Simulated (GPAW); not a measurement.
Runs of GPAW 26.7.0 on Te2Os. It takes space group Fm-3m (No. 225, cubic). Conventional cell: a = 6.711 Å, b = 6.711 Å, c = 6.711 Å, α = 90.00°, β = 90.00°, γ = 90.00°. Around Os (site symmetry m-3m) lie 8 Te at 2.91 Å. Te (site symmetry -43m) is surrounded by 4 Os at 2.91 Å. The cell comes from a database or a generator and needn't be the stable form of this composition.

```csv
level,potentials or basis,eigensolver,pressure (GPa)
RPBE,"the program's PAW data sets (release 1.2.1) made for this functional, pw",-,-6.6
LDA,"the program's PAW data sets (release 1.2.1) made for this functional, pw",-,(b)
PBE,"GPAW PAW data sets (gpaw-data 1.2.1), pw",-,-8.5
PBEsol,"PAW data sets generated in the run's folder for this functional, pw",-,-12.6
r2SCAN,"GPAW PAW data sets (gpaw-data 1.2.1), pw",-,(a)
revPBE,"the program's PAW data sets (release 1.2.1) made for this functional, pw",-,-7.2
BLYP,"PAW data sets generated in the run's folder for this functional, pw",davidson,-1.9
```

Alike in all rows: task band structure; no spin polarisation; cell as given; k mesh 7 × 7 × 7; cutoff (eV) 600; smearing fermi-dirac 0.05 eV.

Problem. Estimate the missing entries.

Solution. (a) -9.7; (b) -14.5.

Caveats: the PAW data sets were made with another functional, which shifts forces and pressure a little (some runs).

Not every run made on this cell is shown here.

Wall-clock times with 3 atoms in the input: RPBE band structure, 51 s; revPBE band structure, 51 s; LDA band structure, 52 s; PBE band structure, 52 s; PBEsol band structure, 54 s; BLYP band structure, 61 s; r2SCAN band structure, 2.6 min. They ran on one thread of Intel Xeon 6975P-C (Granite Rapids). This isn't a like-for-like benchmark. The hosts were shared, so the times are rough.
